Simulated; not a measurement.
## Notes on LaSi$_{2}$Ni$_{2}$

```yaml
crystal:
  lattice:
    - [-0.02260, 3.96362, -0.00115]
    - [3.99290, -0.02309, 0.01092]
    - [1.95803, 1.97317, -10.08427]
  atoms:
    - { symbol: Si, position: [0.62255, 0.35802, 0.28745] }
    - { symbol: Si, position: [0.38196, 0.64614, 0.70386] }
    - { symbol: Ni, position: [0.95078, 0.72945, 0.60302] }
    - { symbol: Ni, position: [0.07763, 0.29476, 0.42427] }
    - { symbol: Ni, position: [0.51413, 0.19270, 0.56673] }
    - { symbol: Ni, position: [0.52658, 0.77855, 0.42939] }
    - { symbol: La, position: [0.11859, 0.91018, 0.16475] }
    - { symbol: La, position: [0.82739, 0.04174, 0.82204] }
    - { symbol: Si, position: [0.75023, 0.49390, 0.05872] }
    - { symbol: Si, position: [0.23357, 0.51436, 0.94514] }
```

Level: r2SCAN, no spin polarisation; 500 eV; 5×5×2 (shifted by 0, 0.5, 0 steps) mesh; fermi-dirac occupations (width 0.1 eV); the program, fixed geometry.

- Stress: The pressure is 7.8 GPa (compression positive), so with the atoms held at these fractions the cell would first expand; the forces are large, so a full relaxation may end otherwise. The principal stresses 3.1, 8.9, 11.4 GPa differ, so its shape would change too.
- Forces: The largest is on Si9: 5.09 eV/Å, components (-0.89, -4.90, -1.06). It makes 154° with the line to a nearest neighbour, Si10 at 2.05 Å, pointing away from it.
- Formation energy: -0.30 eV an atom against the elements' usual phases (free molecules for gases, crystals otherwise, with no correction for O₂ or N₂), so it is bound against them; other compounds may still compete. Relaxing would lower it.
- Charges: Bader charges in e: La +1.30 to +1.35, Si -0.26 to -0.07, Ni -0.41 to -0.13. In the mean La gives up most and Ni takes most. There is one density maximum away from the nuclei.
- Electronic structure: It is a metal, with about 7.4 states/eV a cell as the mean within 0.25 eV of the Fermi level, mostly Ni d (57 %), La d (16 %) and Si p (15 %).

Origin: a cell with some sites substituted, so it need not be a known compound. Caveats: no spin polarisation, so a magnetic state may lie lower; the k mesh is coarse if the cell is a metal; atoms or cell far from equilibrium; f levels without a U or exact exchange are poorly placed.

Timing: the run behind this (10 atoms in its input) took 67 s of wall time on 2 threads (processor not recorded). The program was a development build.
